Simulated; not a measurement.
**Two states of NiCl2**

```
CELL_PARAMETERS angstrom
5.54941 0.00000 0.00000
0.00000 5.54941 0.00000
0.00000 0.00000 3.64792
ATOMIC_POSITIONS crystal
Ni 0.00000 0.00000 0.00000
Ni 0.50000 0.50000 0.50000
Cl 0.30400 0.30400 0.00000
Cl 0.69600 0.69600 0.00000
Cl 0.80400 0.19600 0.50000
Cl 0.19600 0.80400 0.50000
```

Single point with PBE, with U_eff = 3.07 eV on Ni d (all-electron-ortho-atomic projectors). Cutoff 420 eV, PAW datasets, 3×3×5 Γ-centred k mesh, fermi-dirac filling (width 0.1 eV).

State A: Ni1 up, Ni2 up (collinear spin). State B: Ni1 up, Ni2 down (collinear spin).

Task: Which state is lower, and how do they differ?

Result: State B is lower by 29.4 meV an atom at zero smearing.

```json
{"state": "A", "free energy (meV/atom)": "29.3", "largest moment in a small sphere (μB)": "1.61", "net moment (μB/cell)": "4.00", "gap on mesh (eV)": "1.23", "pressure (GPa)": "4.0", "largest force (eV/Å)": "0.04"}
{"state": "B", "free energy (meV/atom)": "0.0", "largest moment in a small sphere (μB)": "1.53", "net moment (μB/cell)": "0.00", "gap on mesh (eV)": "1.86", "pressure (GPa)": "3.2", "largest force (eV/Å)": "0.03"}
```

Origin: a known structure type with other elements, at an estimated volume, so it need not be a known compound. Caveats: gaps of Fe, Co and Ni magnets come out low on these datasets; an odd or shifted mesh can miss the band edges, so this level's true gap may be smaller.

Cost: of two timed runs behind this (inputs of 6 atoms), the shorter needed 64 s of wall time and the longer 71 s, on one thread (processor not recorded). The program was a development build.
